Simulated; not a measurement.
## A plane-wave run on YbIn5Co

The input, for the program (plane waves, PAW):

```yaml
crystal:
  lattice:
    - [4.469969, 0.1026, 0.010769]
    - [0.1026, 4.481157, 0.001496]
    - [0.017557, 0.002439, 7.236466]
  atoms:
    - { symbol: Yb, position: [0.038476, 0.964107, 0.986425] }
    - { symbol: In, position: [0.487056, 0.465511, 0.002772] }
    - { symbol: In, position: [0.463327, 0.02515, 0.290781] }
    - { symbol: In, position: [0.9874, 0.38501, 0.285787] }
    - { symbol: In, position: [0.426584, 0.075862, 0.693775] }
    - { symbol: In, position: [0.982125, 0.488742, 0.661716] }
    - { symbol: Co, position: [0.0007, 0.984694, 0.504527] }
kpoints:
  mp_grid: { grid: [4, 4, 3], shift: [0.5, 0.0, 0.5] }
magnetization:
  spin_polarized: true
scf:
  occupations: { method: fermi_dirac }
  lower_state_search: "off"
  max_iter: 200
hamiltonian:
  pseudopotentials: { kind: paw }
  xc: pbe
basis:
  ecutwfc: 420
  fft_grid_basis: typed
output:
  forces: true
  stress: true
  eigenvalues: true
  bader: true
  populations: true
  elf: true
  write_potential: true
  volumetric_format: npy
  dos:
    e_range: [-12, 8]
    de: 0.05
    projected: { site_lists: { Co: [Co], In: [In], Yb: [Yb] } }
checkpoint:
  read: saved_state
```

The saved state is an earlier solution for the same cell, perhaps on another mesh. The state carries no moments; the state need not be the lowest.

Parts of the output:

```
Yb: projections on atomic orbitals take those of the free atom [Kr 4d10] 4f14 5s2 5p6 5d0 6s2, of charge +0.00 (hamiltonian.pseudopotentials.projection_atoms); the dataset's partial waves leave at most 1.5e-4 of an orbital's norm unspanned inside its sphere
Pseudopotentials: kind: paw
Pseudopotential: Yb, paw, valence charge 24, recommended cutoff 420 eV (normal), Yb.paw
Pseudopotential: In, paw, valence charge 13, recommended cutoff 420 eV (normal), In.paw
Pseudopotential: Co, paw, valence charge 17, recommended cutoff 420 eV (normal), Co.paw
Functional definition: PBE
  exchange = pbe_x(kappa = kappa, mu = beta*pi^2/3)
  correlation = pbe_c(beta = beta)
Crystal: 7 atoms, lattice volume = 144.874 Å³
Basis set: ecut = 420 eV, 2843 PW (Γ), exchange–correlation on 60×60×100 points (8 copies of the dense FFT grid, shifted against one another)
Bands: 64, of which v1, the nominal top of the filled ones, is band 53 counted from 1 (52 counted from 0)
Symmetry: 1 space group operations
Space group: P1 (ITA 1), of the structure as read, at distance tolerance 5.3e-5 Å
k-points: 24 of 48 (time reversal used)
Initial density: read from a saved state, or passed on in memory by an earlier SCF of this step, an earlier step, the calling program or the single point that the run made first
Functional: x = pbe(κ = 0.804, μ = 0.2195), c = pbe(β = 0.0667)
Magnetization: 0.0000 μB (53.0000 up, 53.0000 down)
Absolute magnetization: 0.0000 μB (∫|ρ↑−ρ↓|)
Spin contamination: 0.0000 ħ² per cell (⟨S²⟩ above its minimum at these occupations)
Per-site moments (μB) at R_I (Å): [(0.0, 1.1513), (0.0, 1.1797), (0.0, 1.0683), (0.0, 0.9862), (0.0, 0.9905), (0.0, 1.0317), (0.0, 0.9862)]
Free energy (F): -46909.1682 eV
Harris-Foulkes:  -46909.1682 eV  (|F-HF|=7.92e-9)
Internal energy: -46909.0264 eV  (E = F + TS)
E sigma→0 (E₀):  -46909.0973 eV
Entropy (-TS):   -0.1418 eV (-20.253 meV/atom)
Fermi energy:    13.6970 eV
--- Forces (eV/Å), atoms counted from 1 ---
  atom   1  Yb    -2.6245    -0.7388    -0.1233
  atom   2  In     1.0127     0.9347    -0.3365
  atom   3  In     2.3388    -2.5534     0.7311
  atom   4  In    -1.3610     3.8478    -0.7997
  atom   5  In     3.6622    -1.6687    -0.2898
  atom   6  In    -1.3672     1.4519     1.1390
  atom   7  Co    -1.6610    -1.2734    -0.3209
--- Stress (GPa, compression-positive) ---
       15.0207      -4.0705       0.4830
       -4.0705      14.8494      -0.9488
        0.4830      -0.9488      15.2884
  P = ⅓ Tr σ = 15.0528 GPa (150.528 kbar)
--- Löwdin populations: 7 sites ---
  site symbol       q [e]    m [muB]
     0     Yb     24.5016     0.0000
     1     In     12.8762     0.0000
     2     In     12.9356     0.0000
     3     In     12.9539     0.0000
     4     In     12.9451     0.0000
     5     In     12.9882     0.0000
     6     Co     16.5799     0.0000
  spilling = 0.0021 (of n_electrons = 106.0000)
--- Bader charges: 7 sites ---
  site symbol  charge [e]  shift [e]    m [muB]
     0     Yb      1.1138     0.0000     0.0000
     1     In     -0.4199     0.0000     0.0000
     2     In     -0.0443     0.0000     0.0000
     3     In     -0.0824     0.0004     0.0000
     4     In     -0.0495     0.0004     0.0000
     5     In     -0.0137     0.0002     0.0000
     6     Co     -0.5039     0.0009     0.0000
```

Total energies depend on the potentials used, so only differences within one code and one set of settings carry meaning.

Origin: a strained cell with displaced atoms, so it need not be a known compound. Caveats: the input typed no starting moments; the k mesh is coarse if the cell is a metal; atoms or cell far from equilibrium; f levels without a U or exact exchange are poorly placed.

Run time: the run behind this (7 atoms in its input) took 2.6 min (wall time) on one thread (processor not recorded). The program was a development build.
